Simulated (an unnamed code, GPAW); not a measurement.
CsH: PBE in single-zeta orbitals, run from Python

These are simulated results from GPAW 26.7.0, not measurements. The cell was built from a prototype and was relaxed with r2SCAN in plane waves (unnamed code). Not every such cell is a known phase. All runs are without spin polarisation.

The symmetry is Pm-3m (No. 221, cubic); a = 3.813 Å in the conventional setting, 27.72 Å³ an atom. Cs has 8 H at 3.30 Å; H has 8 Cs at 3.30 Å.

The basis is minimal: single zeta, one radial function for each shell that the log's basis lists. It describes the filled bands fairly and the empty ones poorly.

run.py reads:

```python
import json
from ase import Atoms
from gpaw import GPAW, PW, FermiDirac

atoms = Atoms(['Cs', 'H'],
              cell=[[3.81308978, 0.0, 0.0], [0.0, 3.81308978, 0.0], [0.0, 0.0, 3.81308978]],
              scaled_positions=[[0.0, 0.0, 0.0], [0.5, 0.5, 0.5]],
              pbc=True)
calc = GPAW(mode='lcao', basis='sz(dzp)', h=0.2, xc='PBE', kpts={'size': (4, 4, 4), 'gamma': True},
            occupations=FermiDirac(0.02), maxiter=100, legacy_gpaw=True, txt='gpaw.txt')
atoms.calc = calc
res = {'energy': atoms.get_potential_energy(force_consistent=True)}
res['electrons'] = calc.get_number_of_electrons()
res['k'] = calc.get_ibz_k_points().tolist()
res['levels'] = [calc.get_eigenvalues(kpt=i).tolist() for i in range(len(res['k']))]
points = [[0.0, 0.0, 0.0], [0.0, 0.5, 0.0], [0.5, 0.5, 0.0], [0.5, 0.5, 0.5], [0.0, 0.0, 0.5]]
bands = calc.fixed_density(kpts=points, symmetry='off', txt='bands.txt')
res['points'] = [bands.get_eigenvalues(kpt=i).tolist() for i in range(len(points))]
json.dump(res, open('results.json', 'w'))
print('free energy (eV):', round(res['energy'], 5))
```

Command: `python run.py`.

The log gpaw.txt, trimmed of paths, versions and times, then the last line on the terminal. An iter line gives the energy in eV and the logarithms of the changes of orbitals (plane waves alone) and density (c: converged):

```
___ ___ ___ _ _ _
 |   |   |_  | | | |

 | | | | | . | | | |

 |__ |  _|___|_____|  26.7.0
 |___|_|

Input parameters:
  basis: sz(dzp)
  h: 0.2
  kpts: {gamma: True,
         size: (4, 4, 4)}
  maxiter: 100
  mode: lcao
  occupations: {fixmagmom: False,
                name: fermi-dirac,
                width: 0.02}
  xc: PBE

System changes: positions, numbers, cell, pbc, initial_charges, initial_magmoms

Initialize ...

species:
  Cs:
    name:    Caesium
    Z:       55.0
    valence: 9
    core:    46
    charge:  0.0  # [|e|]
    compensation charges:
      type: gauss
      rc: 0.33  # [Å]
      lmax: 2
    cutoffs:
      filter: 2.06  # [Å]
      core: 2.51  # [Å]
    projectors
    | kind |    occ | energy [eV] | rcut [Å] |

    |------|--------|-------------|----------|

    |   5s |  2.000 |     -26.706 |    1.164 |

    |   6s |  1.000 |      -2.085 |    1.164 |

    |   5p |  6.000 |     -13.523 |    1.058 |

    |    p |        |      13.688 |    1.058 |

    |    d |        |       0.000 |    1.058 |

    LCAO basis set for Cs:
      Name: sz(dzp)
      Number of radial functions: 5
      Number of spherical harmonics: 13
        l=0, rc=5.2188 Bohr: 5s-sz confined orbital
        l=0, rc=14.1406 Bohr: 6s-sz confined orbital
        l=1, rc=6.3281 Bohr: 5p-sz confined orbital
        l=1, rc=16.0000 Bohr: 6p-sz confined orbital
        l=2, rc=16.0000 Bohr: 5d-sz confined orbital
      Number of RI-basis functions 0

  H:
    name:    Hydrogen
    Z:       1.0
    valence: 1
    core:    0
    charge:  0.0  # [|e|]
    compensation charges:
      type: gauss
      rc: 0.15  # [Å]
      lmax: 2
    cutoffs:
      filter: 0.85  # [Å]
      core: 0.53  # [Å]
    projectors
    | kind |    occ | energy [eV] | rcut [Å] |

    |------|--------|-------------|----------|

    |   1s |  1.000 |      -6.494 |    0.476 |

    |    s |        |      20.717 |    0.476 |

    |    p |        |       0.000 |    0.476 |

    LCAO basis set for H:
      Name: sz(dzp)
      Number of radial functions: 1
      Number of spherical harmonics: 1
        l=0, rc=6.4219 Bohr: 1s-sz confined orbital
      Number of RI-basis functions 0

Reference energy: -211812.566648  # eV

Spin-paired calculation

Convergence criteria:
 Maximum [total energy] change in last 3 cyles: 0.0005 eV / valence electron
 Maximum integral of absolute [dens]ity change: 0.0001 electrons / valence electron
 Maximum integral of absolute [eigenst]ate change: 4e-08 eV^2 / valence electron
 Maximum number of scf [iter]ations: 100
 (Square brackets indicate name in SCF output, whereas a 'c' in
 the SCF output indicates the quantity has converged.)

Symmetries present (total): 48

  ( 1  0  0)  ( 1  0  0)  ( 1  0  0)  ( 1  0  0)  ( 1  0  0)  ( 1  0  0)
  ( 0  1  0)  ( 0  1  0)  ( 0  0  1)  ( 0  0  1)  ( 0  0 -1)  ( 0  0 -1)
  ( 0  0  1)  ( 0  0 -1)  ( 0  1  0)  ( 0 -1  0)  ( 0  1  0)  ( 0 -1  0)

  ( 1  0  0)  ( 1  0  0)  ( 0  1  0)  ( 0  1  0)  ( 0  1  0)  ( 0  1  0)
  ( 0 -1  0)  ( 0 -1  0)  ( 1  0  0)  ( 1  0  0)  ( 0  0  1)  ( 0  0  1)
  ( 0  0  1)  ( 0  0 -1)  ( 0  0  1)  ( 0  0 -1)  ( 1  0  0)  (-1  0  0)

  ( 0  1  0)  ( 0  1  0)  ( 0  1  0)  ( 0  1  0)  ( 0  0  1)  ( 0  0  1)
  ( 0  0 -1)  ( 0  0 -1)  (-1  0  0)  (-1  0  0)  ( 1  0  0)  ( 1  0  0)
  ( 1  0  0)  (-1  0  0)  ( 0  0  1)  ( 0  0 -1)  ( 0  1  0)  ( 0 -1  0)

  ( 0  0  1)  ( 0  0  1)  ( 0  0  1)  ( 0  0  1)  ( 0  0  1)  ( 0  0  1)
  ( 0  1  0)  ( 0  1  0)  ( 0 -1  0)  ( 0 -1  0)  (-1  0  0)  (-1  0  0)
  ( 1  0  0)  (-1  0  0)  ( 1  0  0)  (-1  0  0)  ( 0  1  0)  ( 0 -1  0)

  ( 0  0 -1)  ( 0  0 -1)  ( 0  0 -1)  ( 0  0 -1)  ( 0  0 -1)  ( 0  0 -1)
  ( 1  0  0)  ( 1  0  0)  ( 0  1  0)  ( 0  1  0)  ( 0 -1  0)  ( 0 -1  0)
  ( 0  1  0)  ( 0 -1  0)  ( 1  0  0)  (-1  0  0)  ( 1  0  0)  (-1  0  0)

  ( 0  0 -1)  ( 0  0 -1)  ( 0 -1  0)  ( 0 -1  0)  ( 0 -1  0)  ( 0 -1  0)
  (-1  0  0)  (-1  0  0)  ( 1  0  0)  ( 1  0  0)  ( 0  0  1)  ( 0  0  1)
  ( 0  1  0)  ( 0 -1  0)  ( 0  0  1)  ( 0  0 -1)  ( 1  0  0)  (-1  0  0)

  ( 0 -1  0)  ( 0 -1  0)  ( 0 -1  0)  ( 0 -1  0)  (-1  0  0)  (-1  0  0)
  ( 0  0 -1)  ( 0  0 -1)  (-1  0  0)  (-1  0  0)  ( 0  1  0)  ( 0  1  0)
  ( 1  0  0)  (-1  0  0)  ( 0  0  1)  ( 0  0 -1)  ( 0  0  1)  ( 0  0 -1)

  (-1  0  0)  (-1  0  0)  (-1  0  0)  (-1  0  0)  (-1  0  0)  (-1  0  0)
  ( 0  0  1)  ( 0  0  1)  ( 0  0 -1)  ( 0  0 -1)  ( 0 -1  0)  ( 0 -1  0)
  ( 0  1  0)  ( 0 -1  0)  ( 0  1  0)  ( 0 -1  0)  ( 0  0  1)  ( 0  0 -1)

64 k-points: 4 x 4 x 4 Monkhorst-Pack grid + [1/8,1/8,1/8]
10 k-points in the irreducible part of the Brillouin zone
       k-points in crystal coordinates                weights
   0:     0.00000000    0.00000000    0.00000000          1/64
   1:     0.25000000    0.00000000    0.00000000          6/64
   2:     0.25000000    0.25000000    0.00000000         12/64
   3:     0.25000000    0.25000000    0.25000000          8/64
   4:     0.50000000    0.00000000    0.00000000          3/64
   5:     0.50000000    0.25000000    0.00000000         12/64
   6:     0.50000000    0.25000000    0.25000000         12/64
   7:     0.50000000    0.50000000    0.00000000          3/64
   8:     0.50000000    0.50000000    0.25000000          6/64
   9:     0.50000000    0.50000000    0.50000000          1/64

Wave functions: LCAO
  Diagonalizer: Serial LAPACK
  Atomic Correction: dense with blas
  Data-type: complex

Occupation numbers: Fermi-Dirac:
  width: 0.0200  # eV

Eigensolver
   LCAO using direct dense diagonalizer

Densities:
  Coarse grid: 20*20*20 grid
  Fine grid: 40*40*40 grid
  Total Charge: 0.000000

Density mixing:
  Method: separate
  Backend: msr1
  Linear mixing parameter: 0.05
  old densities: 10
  Width of damping distribution: 1.1
  Damping of long wavelength oscillations: 20

Hamiltonian:
  XC and Coulomb potentials evaluated on a 40*40*40 grid
  Using the PBE Exchange-Correlation functional
  Interpolation: tri-quintic (5. degree polynomial)
  Poisson solver: FastPoissonSolver using
    Stencil: 6*3+1=19 point O(h^6) finite-difference Laplacian
    FFT axes: [np.int64(0), np.int64(1), np.int64(2)]
    FST axes: []

XC parameters: PBE with 2 nearest neighbor stencil

Total number of cores used: 1

Number of atoms: 2
Number of atomic orbitals: 14
Number of bands in calculation: 6
Number of valence electrons: 10
Bands to converge: occupied

... initialized

Initializing position-dependent things.

Density initialized from atomic densities
   .--------.
  /|        |

 * |        |

 | |        |

 | |  H     |

 | .--------.
 |/        /
 Cs-------*
Positions:
   0 Cs     0.000000    0.000000    0.000000    ( 0.0000,  0.0000,  0.0000)
   1 H      1.906545    1.906545    1.906545    ( 0.0000,  0.0000,  0.0000)

Unit cell:
           periodic     x           y           z      points  spacing
  1. axis:    yes    3.813090    0.000000    0.000000    20     0.1907
  2. axis:    yes    0.000000    3.813090    0.000000    20     0.1907
  3. axis:    yes    0.000000    0.000000    3.813090    20     0.1907

  Lengths:   3.813090   3.813090   3.813090
  Angles:   90.000000  90.000000  90.000000

Effective grid spacing dv^(1/3) = 0.1907

iter:   1    -5.181565        c
iter:   2    -5.021882        c -0.94
iter:   3    -4.221669        c -0.97
iter:   4    -4.222000        c -1.82
iter:   5    -4.222754c       c -2.02
iter:   6    -4.222728c       c -3.07
iter:   7    -4.222725c       c -3.39
iter:   8    -4.222725c       c -4.25c

Converged after 8 iterations.

Energy contributions relative to reference atoms: (reference = -211812.566648)

Kinetic:         -1.343716
Potential:       +2.019920
External:        +0.000000
XC:              -4.915970
Entropy (-ST):   -0.000000
Local:           +0.017043
SIC:             +0.000000
--------------------------
Free energy:     -4.222725
Extrapolated:    -4.222725

Showing only first 2 kpts
 Kpt  Band  Eigenvalues  Occupancy
  0     3     -4.08436    2.00000
  0     4      1.93680    2.00000
  0     5      7.23094    0.00000

  1     3     -4.01014    2.00000
  1     4      2.72258    2.00000
  1     5      7.58940    0.00000

Fermi level: 4.81072

Gap: 2.460 eV
Transition (v -> c):
  (s=0, k=9, n=4, [0.50, 0.50, 0.50]) -> (s=0, k=4, n=5, [0.50, 0.00, 0.00])
Direct/indirect transitions are different
Direct gap: 2.538 eV
Transition at: (s=0, k=9, n=4, [0.50, 0.50, 0.50])

free energy (eV): -4.22272
```

The gap in the log is over the mesh alone; results.json adds the listed points. PBE in single-zeta orbitals gives a gap of 2.46 eV. On the same cell, plane-wave PBE (unnamed code, 6×6×6 k points and the special points) gives a gap of 2.68 eV and r2SCAN a gap of 3.18 eV; on shared hosts these took about 1 and 2.5 core-seconds on the 2-atom cell. Spin-orbit coupling, left out in all these runs, can cut or reorder the gap by tenths of an eV, up to about 1 eV with Pb or Bi.

The runs are scalar-relativistic, without spin-orbit coupling.
